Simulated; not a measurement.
**Optical constants of BeCdO$_{2}$**

Computed with an electronic-structure code, DFT PBE, scalar-relativistic, plane waves, PAW. Settings: 420 eV plane-wave cutoff, Γ-centred 14×14×10 mesh, Fermi-Dirac smearing of 0.15 eV. No spin polarisation.

Equilibrium structure at this level:
```
Be Cd O
1.0
     3.13998    0.00000    0.00000
     0.00000    3.13998    0.00000
     0.00000    0.00000    4.39430
Be Cd O
1 1 2
Cartesian
  1.5700 1.5700 2.1971
  0.0000 0.0000 0.0000
  1.5700 1.5700 0.0000
  0.0000 0.0000 2.1971
```

The cell was built by swapping an element in a database structure (itself possibly hypothetical) and relaxing; it need not be the stable form of this composition. In a metal these results depend on the k mesh and the smearing. A semilocal functional can close a gap that the real compound has.

Independent-particle response (no local fields, no excitons) on a 22×22×16 mesh, broadened by 0.1 eV; the Drude term is undamped and its weight carries the smearing above, which sets much of it in a semimetal. The run couldn't bound its error over part or most of this range, so small peaks and near ties are unsure. Light polarised along z. ε₁ lacks the small share of bands above those solved.

Task: Tabulate ε₁ and ε₂ against photon energy.

Result:
```
E (eV)     ε₁    ε₂
   0.3  -8.48  0.35
   0.6   1.86  0.06
   0.9   3.90  0.01
   1.2   4.71  0.00
   1.5   5.21  0.00
   1.8   5.67  0.01
   2.1   6.23  0.05
   2.4   7.14  0.45
   2.7   7.65  1.55
   3.0   7.91  2.67
   3.3   7.50  4.29
   3.6   5.67  6.75
   3.9   2.87  4.61
   4.2   2.73  3.16
   4.5   3.15  2.29
   4.8   3.71  1.87
   5.1   4.35  1.74
   5.4   5.06  1.97
   5.7   5.68  2.69
   6.0   5.79  3.49
   6.3   5.90  4.62
   6.6   5.47  6.26
   6.9   3.34  7.35
   7.2   1.09  6.97
   7.5  -0.25  4.77
   7.8   0.29  3.28
   8.1   1.38  3.01
   8.4   1.13  2.94
   8.7   1.40  2.91
   9.0   1.56  2.70
   9.3   1.83  2.75
   9.6   2.12  2.91
   9.9   1.60  3.76
  10.2   1.29  3.04
  10.5   1.18  2.97
  10.8   1.80  2.50
  11.1   1.87  2.80
  11.4   3.30  3.12
  11.7   1.43  5.14
  12.0   0.38  4.18
```

Task: Where is the highest local maximum of ε₂ between 0.3 and 12 eV?

Result: At 6.9 eV, where ε₂ = 7.4.

Time and hardware: the PBE single point behind this (4 atoms in its input) took 2.7 min of wall time on one thread (processor not recorded). The program was a development build.
